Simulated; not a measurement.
**Relaxing an invented GaB4 structure**

All numbers below come from an electronic-structure code, DFT PBE, scalar-relativistic, plane waves, PAW. Cutoff 420 eV, Gaussian smearing, Γ-centred meshes. In-plane cell and atoms relax first on a coarse mesh and then on a finer one. In metals the finer mesh still leaves noise of several meV/atom or more. The steps can't lower the symmetry of their start. No spin polarisation.

Recipe of this trial structure of GaB4: species swapped into a sheet modelled on a layer of TiB4, with Ga on the Ti sites. Lengths were set from tabulated atomic sizes, so they are only a guess.

This is a two-dimensional sheet: the third axis spans vacuum and isn't periodic.

```
CELL_PARAMETERS angstrom
3.00344 0.00000 0.00000
-1.50172 2.60106 0.00000
0.00000 0.00000 18.00000
ATOMIC_POSITIONS crystal
Ga 0.00000 0.00000 0.50000
B 0.33333 0.66667 0.41388
B 0.66667 0.33333 0.41388
B 0.33333 0.66667 0.58612
B 0.66667 0.33333 0.58612
```

The zero of energy is the elements' standard structures at the same level; no fitted shifts are applied.

Question: What does it relax into?

Answer: The symmetry stays p6/mmm (No. 80). The area per atom stays near 1.6 Å². The shortest distance stays 1.73 Å (B–B). The program sets the height of the box itself, so the height of the cell differs between start and end. In-plane cell: a = 3.002 Å, b = 3.002 Å, γ = 120.0°, thickness 3.39 Å between the outermost nuclei. Ga at height 1.70 Å has 12 B at 2.43 Å; B at height 0.00 Å has 3 B at 1.73 Å.

```cif
data_structure
_symmetry_space_group_name_H-M 'P 1'
_symmetry_Int_Tables_number 1
_cell_length_a 3.0017
_cell_length_b 3.0017
_cell_length_c 30.0007
_cell_angle_alpha 90.000
_cell_angle_beta 90.000
_cell_angle_gamma 120.000
_cell_volume 234.10
loop_
_atom_site_label
_atom_site_type_symbol
_atom_site_fract_x
_atom_site_fract_y
_atom_site_fract_z
_atom_site_occupancy
Ga1 Ga 0.00000 0.00000 0.29999 1
B1 B 0.33333 0.66667 0.24345 1
B2 B 0.66667 0.33333 0.24345 1
B3 B 0.33333 0.66667 0.35654 1
B4 B 0.66667 0.33333 0.35654 1
```

Question: Give its energy and gap.

Answer: The energy over the elements is +0.62 eV/atom. The gap on the 12×12×1 mesh of the 5-atom cell is 0 eV (a metal).

The separate elements lie lower, so it is unstable against them.

The last run used Gaussian smearing of 0.10 eV. The cell is a metal run without spin; a magnetic state may lie lower. A structure relaxed within its symmetry needn't be a true minimum. In all, the 3 runs took 83 s on 1 thread of AMD EPYC 7R43 64-Core Processor (Zen 3) (shared host).
